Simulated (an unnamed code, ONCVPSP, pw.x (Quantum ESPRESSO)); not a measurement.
## From atom to crystal: ONCV potential for W (Z = 74)

```
Element                 : W (Z = 74)
Generator               : ONCVPSP 4.0.1.1 (patched build)
Type                    : optimised norm-conserving Vanderbilt (ONCV)
Functional              : PBEsol
Relativity              : scalar-relativistic
Frozen core             : [Kr] 4d10 4f14
Valence charge          : 14
Reference configuration : 5s2 5p6 5d4 6s2
Partial waves           : 5s+6s: rc 1.90 bohr, ncon 4, nbas 7, qcut 6.9 1/bohr, 2 projectors; 5p: rc 1.45 bohr, ncon 4, nbas 8, qcut 8.3 1/bohr, 2 projectors, debl 0.5 Ha; 5d: rc 2.50 bohr, ncon 4, nbas 9, qcut 5 1/bohr, 2 projectors, debl 1.1 Ha
Local potential         : polynomial inside 1.20 bohr (lpopt 3, dvloc0 3 Ha)
Core correction         : Teter function, fcfact 5.25, rcfact 1.8
```

In the p channel the program set the typed energies aside and used -1.588, 0.250 Ha.

Crystal test: fcc W in pw.x 7.5, no spin, 14³ k-points, Fermi–Dirac smearing 0.01 Ry, cutoffs 75/300 Ry. The lattice is a test structure that the element need not adopt, and mesh and smearing are coarse.

pw.x input:

```
&control
  calculation='scf', prefix='x', pseudo_dir='./', outdir='./tmp', tstress=.true., disk_io='low'
/
&system
  ibrav=0, nat=1, ntyp=1, ecutwfc=75, ecutrho=300, nbnd=15,
  occupations='smearing', smearing='fd', degauss=0.01
/
&electrons
  conv_thr=1e-09, mixing_beta=0.4, electron_maxstep=70
/
ATOMIC_SPECIES
W 1.0 W.UPF
CELL_PARAMETERS angstrom
  0.00000000 1.99979164 1.99979164
  1.99979164 0.00000000 1.99979164
  1.99979164 1.99979164 0.00000000
ATOMIC_POSITIONS crystal
W 0.0000 0.0000 0.0000
K_POINTS automatic
14 14 14 0 0 0
```

```bash
pw.x < W.scf.in > W.scf.out
```

Problem. How does the run end?

Solution. It converges; the pressure is -4.79 GPa against 0.14 GPa from all-electron LAPW. This is a poor potential for the solid. The log shows:

```
     lattice parameter (alat)  =       5.3444  a.u.
     unit-cell volume          =     107.9396 (a.u.)^3
     number of electrons       =        14.00
     number of Kohn-Sham states=           15
     kinetic-energy cutoff     =      75.0000  Ry
     charge density cutoff     =     300.0000  Ry
     scf convergence threshold =      1.0E-09
     Exchange-correlation= PBESOL
     number of k points=   104  Fermi-Dirac smearing, width (Ry)=  0.0100
     iteration #  1     ecut=    75.00 Ry     beta= 0.40
     total energy              =    -169.96709968 Ry
     estimated scf accuracy    <       0.03703147 Ry
     iteration #  2     ecut=    75.00 Ry     beta= 0.40
     total energy              =    -169.96696487 Ry
     estimated scf accuracy    <       0.00557438 Ry
     iteration #  3     ecut=    75.00 Ry     beta= 0.40
     total energy              =    -169.96765842 Ry
     estimated scf accuracy    <       0.00023160 Ry
     iteration #  4     ecut=    75.00 Ry     beta= 0.40
     total energy              =    -169.96767500 Ry
     estimated scf accuracy    <       0.00000271 Ry
     iteration #  5     ecut=    75.00 Ry     beta= 0.40
     total energy              =    -169.96767593 Ry
     estimated scf accuracy    <       0.00000022 Ry
     iteration #  6     ecut=    75.00 Ry     beta= 0.40
     total energy              =    -169.96767595 Ry
     estimated scf accuracy    <          2.6E-09 Ry
     iteration #  7     ecut=    75.00 Ry     beta= 0.40
     the Fermi energy is    21.6991 ev
!    total energy              =    -169.96767595 Ry
     estimated scf accuracy    <          2.0E-10 Ry
     smearing contrib. (-TS)   =      -0.00512129 Ry
     The total energy is F=E-TS. E is the sum of the following terms:
     one-electron contribution =     -12.22819407 Ry
     hartree contribution      =      15.93851820 Ry
     xc contribution           =     -54.77647045 Ry
     ewald contribution        =    -118.89640834 Ry
     convergence has been achieved in   7 iterations
          total   stress  (Ry/bohr**3)                   (kbar)     P=      -47.89
```

Cost: one of the runs behind this, made with ONCVPSP, took 8.1 s (wall time) on one thread of AMD EPYC 7R43. The command was `oncvpsp.x < W.dat > W.out`. The host was shared, so the time is rough.
